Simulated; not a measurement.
All numbers below come from an electronic-structure code, DFT PBE, scalar-relativistic, plane waves, PAW. Settings: cutoff 420 eV, Γ-centred meshes spaced at most about 0.3 Å⁻¹ (2π included), Gaussian smearing. No spin polarisation.

Temperature and zero-point effects are left out.

Compare these two cells of GeN, each relaxed at this level.

A. Space group R-3m (No. 166), trigonal, a = 3.093 Å, c = 21.858 Å. Around Ge lie 3 N at 1.90 Å and 1 Ge at 2.54 Å; N has 3 Ge at 1.90 Å.

B. Space group Pnnm (No. 58), orthorhombic, a = 5.054 Å, b = 7.795 Å, c = 3.098 Å. Ge is surrounded by 3 N at 1.86–1.88 Å and 1 Ge at 2.50 Å; N has 3 Ge at 1.86–1.88 Å.

Task: Which is lower in energy, and by how much?

Result: B is lower, by 104 meV/atom. A has space group R-3m (No. 166), 15.1 Å³/atom and a gap of 0.69 eV on its mesh; B has space group Pnnm (No. 58), 15.3 Å³/atom and a gap of 0.54 eV. A and B both hold Ge–Ge pairs. Even the lower one lies +0.08 eV/atom against the reference forms of the elements (uncorrected), a margin that errors in the energy of the gaseous reference can exceed. Both come from invented guesses.

Weakly bound directions are ill-defined at this level, which has no dispersion term (R-3m), and this can change margins and order among such cells. Kohn–Sham gaps at this level usually fall short of measured ones. Cells relaxed within their symmetry can be saddle points.
